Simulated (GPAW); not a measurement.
A calculation with GPAW 26.7.0 of MoP (ASE script, structure typed inline):

File run.py:

```python
from ase import Atoms
from ase.dft.bandgap import bandgap
from ase.io import write
from ase.units import GPa
from gpaw import GPAW, PW

atoms = Atoms(['Mo', 'P'],
              cell=[[3.5188, 0.0, 0.0],
                    [0.0, 3.5188, 0.0],
                    [0.0, 0.0, 2.54139]],
              scaled_positions=[[0.5, 0.5, 0.5],
                                [0.0, 0.0, 0.5]],
              pbc=True)

calc = GPAW(mode=PW(600),
            xc='PBE',
            kpts={'size': (8, 8, 10), 'gamma': True},
            occupations={'name': 'fermi-dirac', 'width': 0.05},
            nbands=20,
            convergence={'density': 1e-05, 'energy': 1e-05},
            maxiter=150,
            txt='gpaw.txt')
atoms.calc = calc
energy = atoms.get_potential_energy()
forces = atoms.get_forces()
stress = atoms.get_stress()
calc.write('gs.gpw')
write('result.traj', atoms)
print(f'Energy: {energy:.6f} eV')
print('Forces (eV/A):')
print(forces.round(4))
print('Stress (GPa):', (stress / GPa).round(3))
print('Fermi level:', round(calc.get_fermi_level(), 4), 'eV')
print(f'Gap: {bandgap(calc)[0]:.4f} eV, direct: {bandgap(calc, direct=True)[0]:.4f} eV')
```

Potentials or basis: GPAW PAW data sets (gpaw-data 1.2.1), pw.

Run with:

```bash
$ OMP_NUM_THREADS=1 python run.py
```

The cell was built by a generator and needn't be a form met in nature.

Task: Write the same calculation in another form: native input, structure from a POSCAR.

Result: As run:

File run.py:

```python
from ase.io import read
from gpaw import PW
from gpaw.dft import DFT

atoms = read('POSCAR')

dft = DFT(atoms,
          mode=PW(600),
          xc='PBE',
          kpts={'size': (8, 8, 10), 'gamma': True},
          occupations={'name': 'fermi-dirac', 'width': 0.05},
          nbands=20,
          convergence={'density': 1e-05, 'energy': 1e-05},
          maxiter=150,
          txt='gpaw.txt')
print(f'Energy: {dft.calculate_energy():.6f} eV')
print('Forces (eV/A):')
print(dft.calculate_forces().round(4))
print('Stress (eV/A^3):', dft.calculate_stress().round(6))
dft.write_gpw_file('gs.gpw')
```

File POSCAR:

```
MoP
1.0
    3.5188000000      0.0000000000      0.0000000000
    0.0000000000      3.5188000000      0.0000000000
    0.0000000000      0.0000000000      2.5413900000
Mo P
1 1
Direct
    0.5000000000      0.5000000000      0.5000000000
    0.0000000000      0.0000000000      0.5000000000
```

Potentials or basis: GPAW PAW data sets (gpaw-data 1.2.1), pw.

Command:

```sh
$ OMP_NUM_THREADS=1 python run.py
```

Both were run:

|  | ASE script, structure typed inline | native input, structure from a POSCAR |
| --- | --- | --- |
| Pressure | 0.0 GPa | 0.0 GPa |
| Band gap on the k mesh | none (metal or under the smearing width) | none (metal or under the smearing width) |

Keys that steer only the numerical path or the files written may differ.

Two timed runs behind this (PBE single point; inputs of 2 atoms) needed 24 s of wall time each, on one thread of Arm Neoverse V2. The hosts were shared with other jobs, which can slow a run.
